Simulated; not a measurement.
## Two states of VN

```
V N
1.0
     4.18886    2.09443    2.09443
     2.09443    4.18886    2.09443
     2.09443    2.09443    4.18886
V N
2 2
Direct
  0.00000 0.00000 0.00000
  0.50000 0.50000 0.50000
  0.25000 0.25000 0.25000
  0.75000 0.75000 0.75000
```

Level: PBE, with U_eff = 2.45 eV on V d (all-electron-ortho-atomic projectors); 420 eV; 7×7×7 Γ-centred mesh; fermi-dirac occupations (width 0.1 eV); the program, fixed geometry.

State A: no moments (no spin polarisation). State B: V1 up, V2 down (collinear spin).

Compare the two self-consistent states.

State B is lower by 271.8 meV an atom at zero smearing; in free energy at this smearing B lies -260.3 meV an atom from A.

| state | free energy (meV/atom) | largest moment in a small sphere (μB) | net moment (μB/cell) | gap on mesh (eV) | pressure (GPa) | largest force (eV/Å) |
| --- | --- | --- | --- | --- | --- | --- |
| A | 260.3 | 0.00 | 0.00 | metal | -12.2 | 0.00 |
| B | 0.0 | 1.43 | 0.00 | metal | 7.8 | 0.00 |

Origin: a known structure type with other elements, at an estimated volume, so it need not be a known compound. Caveats: another magnetic order, which this cell may not hold, can open a gap; the k mesh is coarse if the cell is a metal.

Of two timed runs behind this (inputs of 4 atoms), the shorter needed 19 s of wall time and the longer 51 s, on one thread (processor not recorded). The program was a development build.
